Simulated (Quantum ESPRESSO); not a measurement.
# SrO, rock salt type, strained in the (001) plane, stepped through biaxial strain in the plane, part 2 of 6

What law, if any, do the results for SrO, rock salt type, strained in the (001) plane follow against biaxial strain in the plane?

Quantum ESPRESSO 7.5; plane-wave DFT, PBE, GBRV ultrasoft pseudopotentials.

So far. Step 2 (Variable-cell relaxation of the reference):  The last row is no step: it is a fresh SCF in the final cell with a new plane-wave basis, +0 meV from the row before.

## 3. Variable-cell relaxation, -4 %

What the set-up leaves free in this member is relaxed.

Input file m0.relax.in:

```
&control
  prefix = 'm0.relax'
  outdir = './out'
  pseudo_dir = './pseudo'
  nstep = 40
  forc_conv_thr = 0.001
  calculation = 'vc-relax'
/
&system
  ibrav = 0
  nat = 4
  ntyp = 2
  ecutwfc = 50
  ecutrho = 250
  occupations = 'fixed'
/
&electrons
  conv_thr = 1e-10
  mixing_beta = 0.6
  electron_maxstep = 120
/
&ions
/
&cell
  cell_dofree = 'z'
  press_conv_thr = 0.3
/
ATOMIC_SPECIES
  Sr  87.6200  sr_pbe_v1.uspp.F.UPF
  O   15.9990  o_pbe_v1.2.uspp.F.UPF
CELL_PARAMETERS angstrom
  3.52596115296000 0.00000000000000 0.00000000000000
  0.00000000000000 3.52596115296000 0.00000000000000
  0.00000000000000 0.00000000000000 5.19422512900000
ATOMIC_POSITIONS crystal
  Sr  0.000000000000 0.000000000000 0.000000000000
  O   0.500000000000 0.500000000000 0.000000000000
  Sr  0.500000000000 0.500000000000 0.500000000000
  O   0.000000000000 0.000000000000 0.500000000000
K_POINTS automatic
  6 6 6 0 0 0
```

On the command line:

```bash
$ OMP_NUM_THREADS=1 mpirun -n 4 pw.x -nk 4 -in m0.relax.in > m0.relax.out
```

What it wrote:

```text
[banner, memory and clock lines left out]
Program PWSCF v.7.5 starts
[citation notice left out]

[...]
Message from routine setup:
[...]
bravais-lattice index     =            0
     lattice parameter (alat)  =       6.6631  a.u.
     unit-cell volume          =     435.7851 (a.u.)^3
     number of atoms/cell      =            4
     number of atomic types    =            2
     number of electrons       =        32.00
     number of Kohn-Sham states=           16
     kinetic-energy cutoff     =      50.0000  Ry
     charge density cutoff     =     250.0000  Ry
     scf convergence threshold =      1.0E-10
     mixing beta               =       0.6000
     number of iterations used =            8  plain     mixing
     energy convergence thresh.=      1.0E-04
     force convergence thresh. =      1.0E-03
     press convergence thresh. =      3.0E-01
     Exchange-correlation= SLA  PW   PBE  PBE
                           (   1   4   3   4   0   0   0)
     nstep                     =           40

[...]
PseudoPot. # 1 for Sr read from file:
     ./pseudo/sr_pbe_v1.uspp.F.UPF
     Pseudo is Ultrasoft + core correction, Zval = 10.0
     Generated by new atomic code, or converted to UPF format
     Using radial grid of  883 points,  6 beta functions with:
                l(1) =   0
                l(2) =   0
                l(3) =   1
                l(4) =   1
                l(5) =   2
                l(6) =   2
     Q(r) pseudized with  6 coefficients,  rinner =    1.400   1.400   1.400
                                                       1.400   1.400

     PseudoPot. # 2 for O  read from file:
     ./pseudo/o_pbe_v1.2.uspp.F.UPF
     Pseudo is Ultrasoft + core correction, Zval =  6.0
     Generated by new atomic code, or converted to UPF format
     Using radial grid of  737 points,  5 beta functions with:
                l(1) =   0
                l(2) =   0
                l(3) =   1
                l(4) =   1
                l(5) =   2
     Q(r) pseudized with  8 coefficients,  rinner =    0.900   0.900   0.900
                                                       0.900   0.900

     atomic species   valence    mass     pseudopotential
     Sr               10.00    87.62000     Sr( 1.00)
     O                 6.00    15.99900     O ( 1.00)

     16 Sym. Ops., with inversion, found

[...]
number of k points=    40
[...]
Dense  grid:    29045 G-vectors     FFT dimensions: (  36,  36,  50)

     Smooth grid:    20781 G-vectors     FFT dimensions: (  30,  30,  45)

     Check: negative core charge=   -0.000004

     Initial potential from superposition of free atoms

     starting charge      31.9327, renormalised to      32.0000

     negative rho (up, down):  1.232E-01 0.000E+00
     Starting wfcs are   34 randomized atomic wfcs

     per-process dynamical memory:    38.3 Mb

     Self-consistent Calculation

     iteration #  1     ecut=    50.00 Ry     beta= 0.60
     Davidson diagonalization with overlap
     ethr =  1.00E-02,  avg # of iterations =  1.0

     negative rho (up, down):  1.254E-01 0.000E+00

     total energy              =    -204.66800543 Ry
     estimated scf accuracy    <       1.56784863 Ry

     iteration #  2     ecut=    50.00 Ry     beta= 0.60
[...]
negative rho (up, down):  1.272E-01 0.000E+00

[...]
total energy              =    -204.94486654 Ry
     estimated scf accuracy    <       2.43947000 Ry

     iteration #  3     ecut=    50.00 Ry     beta= 0.60
[...]
negative rho (up, down):  1.298E-01 0.000E+00

[...]
total energy              =    -205.36654755 Ry
     estimated scf accuracy    <       0.01654184 Ry

     iteration #  4     ecut=    50.00 Ry     beta= 0.60
[...]
negative rho (up, down):  1.293E-01 0.000E+00

[...]
total energy              =    -205.38290563 Ry
     estimated scf accuracy    <       0.08253938 Ry

     iteration #  5     ecut=    50.00 Ry     beta= 0.60
[...]
negative rho (up, down):  1.299E-01 0.000E+00

[...]
total energy              =    -205.38731780 Ry
     estimated scf accuracy    <       0.00695393 Ry

     iteration #  6     ecut=    50.00 Ry     beta= 0.60
[...]
negative rho (up, down):  1.301E-01 0.000E+00

[...]
total energy              =    -205.38853460 Ry
     estimated scf accuracy    <       0.00019620 Ry

[...]
iteration # 10     ecut=    50.00 Ry     beta= 0.60
[...]
negative rho (up, down):  1.299E-01 0.000E+00

[...]
total energy              =    -205.38867965 Ry
     estimated scf accuracy    <       0.00000007 Ry

     iteration # 11     ecut=    50.00 Ry     beta= 0.60
[...]
negative rho (up, down):  1.299E-01 0.000E+00

[...]
total energy              =    -205.38867965 Ry
     estimated scf accuracy    <       0.00000013 Ry

     iteration # 12     ecut=    50.00 Ry     beta= 0.60
[...]
negative rho (up, down):  1.299E-01 0.000E+00

[...]
total energy              =    -205.38867969 Ry
     estimated scf accuracy    <       0.00000005 Ry

     iteration # 13     ecut=    50.00 Ry     beta= 0.60
[...]
negative rho (up, down):  1.299E-01 0.000E+00

[...]
End of self-consistent calculation

          k = 0.0000 0.0000 0.0000 (  2607 PWs)   bands (ev):

   -23.4892 -23.2834  -6.4461  -6.4411  -6.2065  -5.4450  -5.4450  -5.0865
    -5.0622  -5.0622   8.1604   8.5347   8.6582   8.6582   8.6935   8.6935

          k = 0.0000 0.0000 0.1131 (  2618 PWs)   bands (ev):

   -23.4754 -23.2972  -6.7933  -6.6189  -5.7326  -5.4201  -5.4201  -5.0886
    -5.0886  -4.9304   7.9477   8.1482   8.6432   8.6432   8.6686   8.6686

[...]
highest occupied level (ev):     8.6935

!    total energy              =    -205.38867970 Ry
     estimated scf accuracy    <          3.0E-11 Ry

     The total energy is the sum of the following terms:
     one-electron contribution =     -28.50805766 Ry
     hartree contribution      =      32.59337784 Ry
     xc contribution           =     -51.62009048 Ry
     ewald contribution        =    -157.85390940 Ry

     convergence has been achieved in  13 iterations

     negative rho (up, down):  1.299E-01 0.000E+00

     Forces acting on atoms (cartesian axes, Ry/au):

     atom    1 type  1   force =     0.00000000    0.00000000    0.00000000
     atom    2 type  2   force =     0.00000000    0.00000000    0.00000000
     atom    3 type  1   force =     0.00000000    0.00000000    0.00000000
     atom    4 type  2   force =     0.00000000    0.00000000    0.00000000

     Total force =     0.000000     Total SCF correction =     0.000000

     Computing stress (Cartesian axis) and pressure

     negative rho (up, down):  1.299E-01 0.000E+00
          total   stress  (Ry/bohr**3)                   (kbar)     P=       87.31
   0.00075003   0.00000000   0.00000000          110.33        0.00        0.00
   0.00000000   0.00075003   0.00000000            0.00      110.33        0.00
   0.00000000   0.00000000   0.00028045            0.00        0.00       41.25

     BFGS Geometry Optimization
     Energy error            =      8.5E-04 Ry
     Gradient error          =      0.0E+00 Ry/Bohr
     Cell gradient error     =      4.1E+01 kbar

     number of scf cycles    =   1
     number of bfgs steps    =   0

     enthalpy           new  =    -205.3886797022 Ry

     new trust radius        =       0.0292721317 bohr
     new conv_thr            =            1.0E-10 Ry

     new unit-cell volume =    438.84049 a.u.^3 (    65.02945 Ang^3 )
     density =      5.29186 g/cm^3

CELL_PARAMETERS (angstrom)
   3.525961153   0.000000000   0.000000000
   0.000000000   3.525961153   0.000000000
   0.000000000   0.000000000   5.230642527

ATOMIC_POSITIONS (crystal)
Sr               0.0000000000        0.0000000000        0.0000000000
O                0.5000000000        0.5000000000        0.0000000000
Sr               0.5000000000        0.5000000000        0.5000000000
O                0.0000000000        0.0000000000        0.5000000000

[...]
NEW-OLD atomic charge density approx. for the potential
     New effective cutoffs (rho, wfc):  249.87   50.00

     Check: negative core charge=   -0.000004

     negative rho (up, down):  1.298E-01 0.000E+00

     per-process dynamical memory:    65.0 Mb

[...]
!    total energy              =    -205.38940475 Ry
[...]
Total force =     0.000000     Total SCF correction =     0.000000
[...]
number of bfgs steps    =   1
[...]
new trust radius        =       0.0437550791 bohr
[...]
!    total energy              =    -205.39003312 Ry
[...]
Total force =     0.000000     Total SCF correction =     0.000000
[...]
number of bfgs steps    =   2
[...]
new trust radius        =       0.0310040744 bohr
[...]
!    total energy              =    -205.39017852 Ry
[...]
Total force =     0.000000     Total SCF correction =     0.000000
[...]
number of bfgs steps    =   3
[...]
new trust radius        =       0.0038127419 bohr
[...]
!    total energy              =    -205.39018041 Ry
[...]
Total force =     0.000000     Total SCF correction =     0.000000
[...]
Self-consistent Calculation

     iteration #  1     ecut=    50.00 Ry     beta= 0.60
     Davidson diagonalization with overlap
     ethr =  1.00E-06,  avg # of iterations =  5.8

     negative rho (up, down):  1.267E-01 0.000E+00

     total energy              =    -204.68881979 Ry
     estimated scf accuracy    <       1.54831286 Ry

[...]
iteration # 14     ecut=    50.00 Ry     beta= 0.60
[...]
negative rho (up, down):  1.317E-01 0.000E+00

[...]
End of self-consistent calculation

          k = 0.0000 0.0000 0.0000 (  2695 PWs)   bands (ev):

   -23.8597 -23.6861  -6.7171  -6.6939  -6.5322  -5.7833  -5.7833  -5.5102
    -5.4577  -5.4577   7.7294   8.1968   8.3740   8.3740   8.4240   8.4240

          k = 0.0000 0.0000 0.1103 (  2675 PWs)   bands (ev):

   -23.8481 -23.6978  -7.0139  -6.8626  -6.1095  -5.7621  -5.7621  -5.4801
    -5.4801  -5.3881   7.5566   7.8439   8.3638   8.3638   8.4033   8.4033

[...]
highest occupied level (ev):     8.4240

!    total energy              =    -205.39026709 Ry
     estimated scf accuracy    <          7.4E-13 Ry

     The total energy is the sum of the following terms:
     one-electron contribution =     -30.71877140 Ry
     hartree contribution      =      33.28019339 Ry
     xc contribution           =     -51.57312948 Ry
     ewald contribution        =    -156.37855961 Ry

     convergence has been achieved in  14 iterations

     negative rho (up, down):  1.317E-01 0.000E+00

     Forces acting on atoms (cartesian axes, Ry/au):

     atom    1 type  1   force =     0.00000000    0.00000000    0.00000000
     atom    2 type  2   force =     0.00000000    0.00000000    0.00000000
     atom    3 type  1   force =     0.00000000    0.00000000    0.00000000
     atom    4 type  2   force =     0.00000000    0.00000000    0.00000000

     Total force =     0.000000     Total SCF correction =     0.000000

     Computing stress (Cartesian axis) and pressure

     negative rho (up, down):  1.317E-01 0.000E+00
          total   stress  (Ry/bohr**3)                   (kbar)     P=       63.60
   0.00064839   0.00000000   0.00000000           95.38        0.00        0.00
   0.00000000   0.00064839   0.00000000            0.00       95.38        0.00
   0.00000000   0.00000000   0.00000021            0.00        0.00        0.03

[...]
```

The job ended after 42 s (4 MPI ranks of Arm Neoverse V2, shared host; peak memory 0.37 GiB; 2.8 min of CPU time).

Relaxation path:

```
step  energy less that of the first step (eV)  largest force (eV/Å)  volume (Å³)
   1                                   0.0000                0.0000        64.58
   2                                  -0.0099                0.0000        65.03
   3                                  -0.0184                0.0000        65.71
   4                                  -0.0204                0.0000        66.19
   5                                  -0.0204                0.0000        66.25
   6                                  -0.0216                0.0000        66.25
```

```
conventional cell, symmetrised  before  after  change
                         a (Å)   3.526  3.526  +0.0 %
                         b (Å)   3.526  3.526  +0.0 %
                         c (Å)   5.194  5.329  +2.6 %
              volume (Å³/atom)   16.14  16.56  +2.6 %
```

Final coordinates:

```cif
data_structure
_symmetry_space_group_name_H-M 'P 1'
_symmetry_Int_Tables_number 1
_cell_length_a 3.5260
_cell_length_b 3.5260
_cell_length_c 5.3290
_cell_angle_alpha 90.000
_cell_angle_beta 90.000
_cell_angle_gamma 90.000
_cell_volume 66.25
loop_
_atom_site_label
_atom_site_type_symbol
_atom_site_fract_x
_atom_site_fract_y
_atom_site_fract_z
_atom_site_occupancy
Sr1 Sr 0.00000 0.00000 0.00000 1
O2 O 0.50000 0.50000 0.00000 1
Sr3 Sr 0.50000 0.50000 0.50000 1
O4 O 0.00000 0.00000 0.50000 1
```

 The last row is no step: it is a fresh SCF in the final cell with a new plane-wave basis, -1 meV from the row before.

This step gave:

* free energy: -2794.4769 eV
* valence top, on the run's zero: 8.424 eV

## 4. Self-consistent run, -4 %

The self-consistent run of this member.

Input file m0.scf.in:

```
&control
  prefix = 'm0.scf'
  outdir = './out'
  pseudo_dir = './pseudo'
  calculation = 'scf'
  tprnfor = .true.
/
&system
  ibrav = 0
  nat = 4
  ntyp = 2
  ecutwfc = 40
  ecutrho = 200
  occupations = 'fixed'
  nbnd = 20
/
&electrons
  conv_thr = 1e-09
  mixing_beta = 0.6
  electron_maxstep = 120
/
ATOMIC_SPECIES
  Sr  87.6200  sr_pbe_v1.uspp.F.UPF
  O   15.9990  o_pbe_v1.2.uspp.F.UPF
CELL_PARAMETERS angstrom
  3.52596115300000 0.00000000000000 0.00000000000000
  0.00000000000000 3.52596115300000 0.00000000000000
  0.00000000000000 0.00000000000000 5.32897969800000
ATOMIC_POSITIONS crystal
  Sr  0.000000000000 0.000000000000 0.000000000000
  O   0.500000000000 0.500000000000 0.000000000000
  Sr  0.500000000000 0.500000000000 0.500000000000
  O   0.000000000000 0.000000000000 0.500000000000
K_POINTS automatic
  6 6 6 0 0 0
```

On the command line:

```bash
$ OMP_NUM_THREADS=1 mpirun -n 4 pw.x -nk 4 -in m0.scf.in > m0.scf.out
```

What it wrote:

```text
[banner, memory and clock lines left out]
Program PWSCF v.7.5 starts
[citation notice left out]

[...]
Message from routine setup:
[...]
bravais-lattice index     =            0
     lattice parameter (alat)  =       6.6631  a.u.
     unit-cell volume          =     447.0908 (a.u.)^3
     number of atoms/cell      =            4
     number of atomic types    =            2
     number of electrons       =        32.00
     number of Kohn-Sham states=           20
     kinetic-energy cutoff     =      40.0000  Ry
     charge density cutoff     =     200.0000  Ry
     scf convergence threshold =      1.0E-09
     mixing beta               =       0.6000
     number of iterations used =            8  plain     mixing
     Exchange-correlation= SLA  PW   PBE  PBE
                           (   1   4   3   4   0   0   0)

[...]
PseudoPot. # 1 for Sr read from file:
     ./pseudo/sr_pbe_v1.uspp.F.UPF
     Pseudo is Ultrasoft + core correction, Zval = 10.0
     Generated by new atomic code, or converted to UPF format
     Using radial grid of  883 points,  6 beta functions with:
                l(1) =   0
                l(2) =   0
                l(3) =   1
                l(4) =   1
                l(5) =   2
                l(6) =   2
     Q(r) pseudized with  6 coefficients,  rinner =    1.400   1.400   1.400
                                                       1.400   1.400

     PseudoPot. # 2 for O  read from file:
     ./pseudo/o_pbe_v1.2.uspp.F.UPF
     Pseudo is Ultrasoft + core correction, Zval =  6.0
     Generated by new atomic code, or converted to UPF format
     Using radial grid of  737 points,  5 beta functions with:
                l(1) =   0
                l(2) =   0
                l(3) =   1
                l(4) =   1
                l(5) =   2
     Q(r) pseudized with  8 coefficients,  rinner =    0.900   0.900   0.900
                                                       0.900   0.900

     atomic species   valence    mass     pseudopotential
     Sr               10.00    87.62000     Sr( 1.00)
     O                 6.00    15.99900     O ( 1.00)

     16 Sym. Ops., with inversion, found

[...]
number of k points=    40
[...]
Dense  grid:    21293 G-vectors     FFT dimensions: (  30,  30,  45)

     Smooth grid:    15241 G-vectors     FFT dimensions: (  27,  27,  45)

     Check: negative core charge=   -0.000003

     Initial potential from superposition of free atoms

     starting charge      31.9327, renormalised to      32.0000

     negative rho (up, down):  1.239E-01 0.000E+00
     Starting wfcs are   34 randomized atomic wfcs

     per-process dynamical memory:    27.2 Mb

     Self-consistent Calculation

     iteration #  1     ecut=    40.00 Ry     beta= 0.60
     Davidson diagonalization with overlap
     ethr =  1.00E-02,  avg # of iterations =  2.0

     negative rho (up, down):  1.258E-01 0.000E+00

     total energy              =    -204.67000865 Ry
     estimated scf accuracy    <       1.56973393 Ry

     iteration #  2     ecut=    40.00 Ry     beta= 0.60
[...]
negative rho (up, down):  1.273E-01 0.000E+00

[...]
total energy              =    -204.85689946 Ry
     estimated scf accuracy    <       2.75339861 Ry

     iteration #  3     ecut=    40.00 Ry     beta= 0.60
[...]
negative rho (up, down):  1.321E-01 0.000E+00

[...]
total energy              =    -205.37942189 Ry
     estimated scf accuracy    <       0.01959289 Ry

     iteration #  4     ecut=    40.00 Ry     beta= 0.60
[...]
negative rho (up, down):  1.301E-01 0.000E+00

[...]
total energy              =    -205.38933217 Ry
     estimated scf accuracy    <       0.01873760 Ry

     iteration #  5     ecut=    40.00 Ry     beta= 0.60
[...]
negative rho (up, down):  1.305E-01 0.000E+00

[...]
total energy              =    -205.38868139 Ry
     estimated scf accuracy    <       0.00285761 Ry

     iteration #  6     ecut=    40.00 Ry     beta= 0.60
[...]
negative rho (up, down):  1.303E-01 0.000E+00

[...]
total energy              =    -205.38951844 Ry
     estimated scf accuracy    <       0.00078151 Ry

[...]
iteration # 10     ecut=    40.00 Ry     beta= 0.60
[...]
negative rho (up, down):  1.303E-01 0.000E+00

[...]
total energy              =    -205.38956717 Ry
     estimated scf accuracy    <       0.00000139 Ry

     iteration # 11     ecut=    40.00 Ry     beta= 0.60
[...]
negative rho (up, down):  1.303E-01 0.000E+00

[...]
total energy              =    -205.38956736 Ry
     estimated scf accuracy    <       0.00000004 Ry

     iteration # 12     ecut=    40.00 Ry     beta= 0.60
[...]
negative rho (up, down):  1.303E-01 0.000E+00

[...]
total energy              =    -205.38956739 Ry
     estimated scf accuracy    <       0.00000012 Ry

     iteration # 13     ecut=    40.00 Ry     beta= 0.60
[...]
negative rho (up, down):  1.303E-01 0.000E+00

[...]
End of self-consistent calculation

          k = 0.0000 0.0000 0.0000 (  1917 PWs)   bands (ev):

   -23.8593 -23.6857  -6.7178  -6.6946  -6.5321  -5.7832  -5.7832  -5.5101
    -5.4575  -5.4575   7.7297   8.1971   8.3744   8.3744   8.4243   8.4243
    11.8152  12.4336  14.3469  14.8767

          k = 0.0000 0.0000 0.1103 (  1904 PWs)   bands (ev):

   -23.8477 -23.6973  -7.0143  -6.8631  -6.1097  -5.7619  -5.7619  -5.4799
    -5.4799  -5.3881   7.5569   7.8442   8.3641   8.3641   8.4035   8.4035
    11.9304  12.9212  14.0718  15.1398

[...]
highest occupied, lowest unoccupied level (ev):     8.4243   11.5991

!    total energy              =    -205.38956740 Ry
     estimated scf accuracy    <          5.1E-10 Ry

     The total energy is the sum of the following terms:
     one-electron contribution =     -30.71756580 Ry
     hartree contribution      =      33.27933237 Ry
     xc contribution           =     -51.57277435 Ry
     ewald contribution        =    -156.37855962 Ry

     convergence has been achieved in  13 iterations

     negative rho (up, down):  1.303E-01 0.000E+00

     Forces acting on atoms (cartesian axes, Ry/au):

     atom    1 type  1   force =     0.00000000    0.00000000    0.00000000
     atom    2 type  2   force =     0.00000000    0.00000000    0.00000000
     atom    3 type  1   force =     0.00000000    0.00000000    0.00000000
     atom    4 type  2   force =     0.00000000    0.00000000    0.00000000

     Total force =     0.000000     Total SCF correction =     0.000000

[...]
```

Run time: 8.2 s. Hardware: 4 MPI ranks; peak memory 0.3 GiB; 33 s of CPU time.

This step gave:

```
free energy                          : -2794.4674 eV
conduction bottom, on the run's zero : 11.60 eV
gap by band count                    : 3.175 eV
```

(Part 2 of 6 ends here.)

[Logs are printed without paths, hosts, clocks, repeated set-up lines and the standing remarks that a program may print on its own settings, such as how far it seeks lower states.]

[Hosts, paths, dates, database ids (printed as entryN), source tags and the programs' standing remarks are cut or masked in the printed files.]

[Maps of the electrostatic potential energy from the unnamed code leave out the sawtooth potential of an applied field or a dipole correction, so their vacuum need not be flat; planar profiles and work functions include it.]
